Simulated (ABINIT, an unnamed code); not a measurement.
Given: the input of a run of ABINIT 10.8.3 (patched build) on HfGe. The cell comes from a database or a generator and needn't be the stable form of this composition.

File run.abi:

```
pp_dirpath "./"
pseudos "Hf.GGA_PBE-JTH.xml, Ge.GGA_PBE-JTH.xml"

structure "poscar:POSCAR"
natom 2

ecut 22.0
pawecutdg 44.0
pawxcdev 0

kptopt 1
ngkpt 7 7 7
nshiftk 1
shiftk 0.0 0.0 0.0

ixc 11

nband 17
occopt 3
tsmear 0.00183747

nstep 100
tolvrs 1.0e-9

iomode 3
prtwf 0
prtden 0
prteig 0
prtebands 0
enunit 2
```

Contents of POSCAR:

```
HfGe
1.0
    3.5957693100      0.0000000000      0.0000000000
    0.0000000000      3.5957693100      0.0000000000
    0.0000000000      0.0000000000      3.5957693100
Hf Ge
1 1
Direct
    0.0000000000      0.0000000000      0.0000000000  Hf
    0.5000000000      0.5000000000      0.5000000000  Ge
```

Potentials or basis: JTH PAW PBE v2.0.

Run with:

```bash
$ abinit run.abi > log 2>&1
```

Task: What does the same run look like in the unnamed code? Potentials or basis there: unnamed-code PAW (earlier soft set), cutoff 420 eV.

Result: As run (cutoffs and basis follow the program's own potentials, and thresholds, step limits or extra output files can differ):

Contents of input.yaml:

```yaml
crystal:
  lattice:
    - [3.59576931, 0.0, 0.0]
    - [0.0, 3.59576931, 0.0]
    - [0.0, 0.0, 3.59576931]
  atoms:
    - { symbol: Hf, position: [0.0, 0.0, 0.0] }
    - { symbol: Ge, position: [0.5, 0.5, 0.5] }
hamiltonian:
  xc: pbe
  pseudopotentials: { kind: paw, paw: { folder: soft_1 } }
kpoints:
  mp_grid: { grid: [7, 7, 7] }
scf:
  occupations: { method: fermi_dirac, width: 0.05 }
output:
  forces: true
  stress: true
  eigenvalues: true
```

Potentials or basis: unnamed-code PAW soft_1.

Command:

```sh
$ dft run input.yaml --threads 1 --pin off --max-ram 3584MiB --backend cpu --events-out ev --progress --plain --runs-dir out
```

Both were run:

|  | ABINIT | unnamed code |
| --- | --- | --- |
| Pressure | -16.4 GPa | -15.7 GPa |

The unnamed code's pressure holds a Pulay term of +0.03 GPa for its cutoff of 420 eV, which the other run lacks.

The potentials hold 26 and 40 valence electrons a cell.

Where the unnamed code's input types no cutoff or centring, it takes its own default and a Γ-centred mesh.

The cell lies far from this level's equilibrium.

Pressure is positive in compression.

Wall times with 2 atoms in the input: PBE single point in the unnamed code, 1.4 s on one thread of Intel Xeon at 2.3 GHz. The hosts were shared, so the times are rough. The unnamed code was a development build.
